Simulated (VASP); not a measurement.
Input of a VASP 6.6.1 run:

The input INCAR:

```
PREC = Accurate
ENCUT = 600
EDIFF = 1E-8
ISMEAR = 0
SIGMA = 0.01
LREAL = False
LASPH = True
NELM = 100
ALGO = Normal
ISIF = 3
LWAVE = False
LCHARG = False
GGA = PS
NBANDS = 17
IBRION = 6
NFREE = 2
POTIM = 0.015
NSW = 1
```

File KPOINTS:

```
Automatic mesh
0
Gamma
  8 8 8
```

File POSCAR:

```
SnS
1.0
    0.0000000000      2.8634000000      2.8634000000
    2.8634000000      0.0000000000      2.8634000000
    2.8634000000      2.8634000000      0.0000000000
Sn S
1 1
Direct
    0.0000000000      0.0000000000      0.0000000000
    0.5000000000      0.5000000000      0.5000000000
```

Potentials or basis: VASP PAW PBE potentials, release 64 (Sn_d, S).

Launch:

```bash
$ cat potpaw_PBE.64/Sn_d/POTCAR potpaw_PBE.64/S/POTCAR > POTCAR
$ mpirun -np 1 vasp_std > vasp.out
```

(1) Predict the elastic constants C11, C12, C44.

(2) What does it give for the Voigt bulk modulus?

(3) Estimate the highest phonon frequency at Γ, LO-TO splitting left out.

## Answers

(1) 160, 15, 20 GPa.

(2) 63 GPa.

(3) 64 cm⁻¹.

Caveat: the PAW data sets were made with another functional, which shifts forces and pressure a little.

Time and hardware: the PBEsol elastic-constant run behind this (2 atoms in its input) took 8.2 min of wall time on one MPI rank of AMD EPYC 9R45 (Zen 5). The host was shared with other jobs, which can slow a run.
